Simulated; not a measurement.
Level: r2SCAN, no spin polarisation; 500 eV; 7×5×5 Γ-centred mesh; fermi-dirac occupations (width 0.0148 eV); the program, fixed geometry.

Computed maps in the lattice plane spanned by b (left to right, 5.16 Å, 16 points from zero) and c (bottom to top, 5.22 Å, 16 points from zero), 90° apart, at height 0.000 along a. The fields are smooth PAW ones with compensation charges, not the true ones near nuclei.

Valence density. Digits on a logarithmic scale: 0 up to 0.03 e/Å³, each further digit a factor of 1.6, 9 from 1.3 e/Å³ up:
```
9997410001235799
9986310013566689
8764200036899867
4432000147999965
2100000148999963
0000000146999852
0000111234677531
0012443323344210
0135776432111000
0258999641000000
2369999841000001
4569999741000234
8768998630002467
9986665310013689
9997532100014799
9998420000024899
```

ELF. Ten even steps from '0' (0.00) to '9' (0.83):
```
7664100000111256
6653100014774135
4431000038999512
1110000059988931
0000000049968961
0000000027999961
0000000002789740
0013431000134310
0047987200000000
0169999720000000
0169869940000000
1139889950000011
4215999830000134
6531477410001356
7652111000001466
9764100000001467
```

Task: The cell is HgF2. Which atoms lie within 0.2 Å of this plane, and where (fractions of b and c)?

Result: Hg at (0.00, 0.00), F at (0.30, 0.30), F at (0.70, 0.70). The whole cell:
```
Hg F
1.0
     3.73481    0.00000    0.00000
     0.00000    5.15695    0.00000
     0.60785    0.00000    5.18158
Hg F
2 4
Cartesian
  0.0000 0.0000 0.0000
  2.1713 2.5785 2.5908
  3.7674 1.5306 1.5291
  2.1387 4.1091 1.0617
  0.5753 3.6264 3.6525
  2.2039 1.0479 4.1199
```

Origin: a known structure type with other elements, at an estimated volume, so it need not be a known compound.

Time and hardware: the run behind this (6 atoms in its input) took 86 s (wall time) on one thread (processor not recorded). The program was a development build.
